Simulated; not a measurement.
Theory: DFT PBE, scalar-relativistic, plane waves, PAW. Settings: cutoff 420 eV, Γ-centred meshes spaced at most about 0.3 Å⁻¹, and about 0.25 Å⁻¹ or finer for metals (2π included), Gaussian smearing. No spin polarisation.

All energies are static (0 K, no zero-point motion).

Compare these two cells of Ge₄P, each relaxed at this level.

A.

```
Ge P
1.0
     3.89919    0.00000    0.00000
     0.00000    3.89919    0.00000
     0.00000    0.00000    6.64549
Ge P
4 1
Direct
  0.50000 0.00000 0.29163
  0.00000 0.50000 0.70837
  0.50000 0.00000 0.70837
  0.00000 0.50000 0.29163
  0.00000 0.00000 0.00000
```

B.

```
Ge P
1.0
    -2.98917    2.98917    2.98917
     2.98917   -2.98917    2.98917
     2.98917    2.98917   -2.98917
Ge P
4 1
Direct
  0.00000 0.00000 0.50000
  0.50000 0.00000 0.00000
  0.00000 0.50000 0.00000
  0.50000 0.50000 0.50000
  0.00000 0.00000 0.00000
```

Question: Which form is favoured at zero pressure, and by what margin per atom?

Answer: A is lower, by 126 meV/atom. A has space group P4/mmm (No. 123), 20.2 Å³/atom and no gap on its mesh; B has space group Im-3m (No. 229), 21.4 Å³/atom and no gap. Counting Ge atoms around P (those within 1.25 times the shortest such distance or 1.15 times the sum of covalent radii; the shortest distance is added where it is long for a bond), A has P 8 from 2.7 Å and B has P 8. The denser one is the lower, and pressure would at first widen the difference. Even the lower one lies +0.34 eV/atom against the reference forms of the elements (uncorrected), so neither is stable at this level. In A, Ge is surrounded by 2 P at 2.75 Å and 5 Ge at 2.76–2.77 Å; P is surrounded by 8 Ge at 2.75 Å. In B, Ge is surrounded by 2 P at 2.59 Å and 6 Ge at 2.99 Å; P is surrounded by 8 Ge at 2.59 Å. Both come from invented guesses. The lowest form computed isn't among them: it has space group R-3m (No. 166), 19.3 Å³/atom and lies 171 meV/atom below the best shown.

Cells relaxed within their symmetry can be saddle points. Some types were kept out of the candidates beforehand, so the set may lack a known form.
